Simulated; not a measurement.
Computed with DFT PBE, scalar-relativistic, plane waves, PAW. All cells share a 420 eV cutoff and Γ-centred k meshes spaced about 0.3 Å⁻¹ or finer (0.25 for metals, 2π included). No spin polarisation.

All energies are static (0 K, no zero-point motion).

Two relaxed structures of KNaHCl:

1.

```xyz
4
Lattice="4.2663 0.0000 0.0000 -2.1332 3.6947 0.0000 0.0000 0.0000 6.7498" Properties=species:S:1:pos:R:3 pbc="T T T"
K     0.0000    2.4632    0.3522
Na    0.0000    0.0000    3.8266
H     0.0000    0.0000    5.9479
Cl    2.1332    1.2316    2.5623
```

2.

```xyz
8
Lattice="5.5471 0.0000 0.0000 0.0000 5.5471 0.0000 0.0000 0.0000 6.4814" Properties=species:S:1:pos:R:3 pbc="T T T"
K     0.0000    0.0000    3.2407
K     2.7735    2.7735    3.2407
Na    2.7735    0.0000    0.5433
Na    0.0000    2.7735    5.9381
H     0.0000    2.7735    3.7061
H     2.7735    0.0000    2.7753
Cl    0.0000    0.0000    0.0000
Cl    2.7735    2.7735    0.0000
```

Task: Which is lower in energy, and by how much?

Result: Cell 2 is lower, by 4 meV/atom. Cell 1 has space group P3m1 (No. 156), 26.6 Å³/atom and a gap of 3.27 eV on its mesh; cell 2 has space group P4/nmm (No. 129), 24.9 Å³/atom and a gap of 3.46 eV. Counting Cl or H atoms around K and Na (for each partner element, those within 1.25 times its shortest distance or 1.15 times the sum of covalent radii, where it is the nearest in units of that sum or under 1.3; a plus sign parts groups by distance over the sum of covalent radii), cell 1 has K 6, Na 4 and cell 2 has K 2+4, Na 5. The denser one is the lower, and pressure would at first widen the difference. Both come from trial cells of a structure search, whose lowest cell (Pmmn, 24.1 Å³/atom) lies 23 meV/atom below the lower of the two.

Kohn–Sham gaps at this level usually fall short of measured ones. With hydrogen, zero-point motion can shift such differences by 10 meV/atom or more. With atoms moved at random, cell 1 and cell 2 came back. Some candidate types were left out of the draw beforehand, so a known form may be missing.

Time and hardware: 3 of the runs behind this (PBE cell relaxation; inputs of 4 to 8 atoms) took 32 to 55 s of wall time each, on one thread of Arm Neoverse V1. Launch command: `dft run input.yaml --threads 1 --pin off --max-ram 2560MiB --backend cpu --events-out ev --progress --plain --runs-dir out`. The hosts were shared with other jobs. The program was a development build.
